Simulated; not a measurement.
Computed with DFT PBE, scalar-relativistic, plane waves, PAW. Settings: cutoff 420 eV, Γ-centred meshes spaced at most about 0.3 Å⁻¹, and about 0.25 Å⁻¹ or finer for metals (2π included), Gaussian smearing. No spin polarisation in the final relaxations.

Temperature and zero-point effects are left out.

Two relaxed structures of CaZr2N2:

A.

```cif
data_structure
_symmetry_space_group_name_H-M 'I4/mmm'
_symmetry_Int_Tables_number 139
_cell_length_a 4.0785
_cell_length_b 4.0785
_cell_length_c 10.4646
_cell_angle_alpha 90.000
_cell_angle_beta 90.000
_cell_angle_gamma 90.000
_cell_volume 174.07
loop_
_atom_site_label
_atom_site_type_symbol
_atom_site_symmetry_multiplicity
_atom_site_Wyckoff_symbol
_atom_site_fract_x
_atom_site_fract_y
_atom_site_fract_z
_atom_site_occupancy
Ca1 Ca 2 a 0.00000 0.00000 0.00000 1
Zr1 Zr 4 e 0.00000 0.00000 0.32717 1
N1 N 4 d 0.00000 0.50000 0.25000 1
```

B.

```cif
data_structure
_symmetry_space_group_name_H-M 'P-6m2'
_symmetry_Int_Tables_number 187
_cell_length_a 3.5218
_cell_length_b 3.5218
_cell_length_c 9.1037
_cell_angle_alpha 90.000
_cell_angle_beta 90.000
_cell_angle_gamma 120.000
_cell_volume 97.79
loop_
_atom_site_label
_atom_site_type_symbol
_atom_site_symmetry_multiplicity
_atom_site_Wyckoff_symbol
_atom_site_fract_x
_atom_site_fract_y
_atom_site_fract_z
_atom_site_occupancy
Ca1 Ca 1 f 0.66667 0.33333 0.50000 1
Zr1 Zr 2 g 0.00000 0.00000 0.82759 1
N1 N 2 i 0.66667 0.33333 0.76366 1
```

Question: Which would you expect to be lower, and how large is the difference?

Answer: B is lower, by 23 meV/atom. A has space group I4/mmm (No. 139), 17.4 Å³/atom and no gap on its mesh; B has space group P-6m2 (No. 187), 19.6 Å³/atom and no gap. Counting N atoms around Ca and Zr (those within 1.25 times the shortest such distance or 1.15 times the sum of covalent radii, 1.27 where that leaves under three; the shortest distance is added where it exceeds 1.18 times the sum of covalent radii), A has Ca 8 from 3.3 Å, Zr 4 and B has Ca 2, Zr 3. The lower one is the more open, so pressure narrows the difference. Both come from invented guesses. A third cell relaxed alike, in P-3m1, lies 176 meV/atom below the lower of the two.

Cells relaxed within their symmetry can be saddle points.

Time and hardware: 3 of the runs behind this (PBE cell relaxation; inputs of 5 atoms) needed 2.1 to 4.5 min of wall time each, on one thread of Intel Xeon at 2.5 GHz (Skylake/Cascade Lake). Launch command: `dft run input.yaml --threads 1 --pin off --max-ram 2560MiB --backend cpu --events-out ev --progress --plain --runs-dir out`. The hosts were shared with other jobs. The program was a development build.
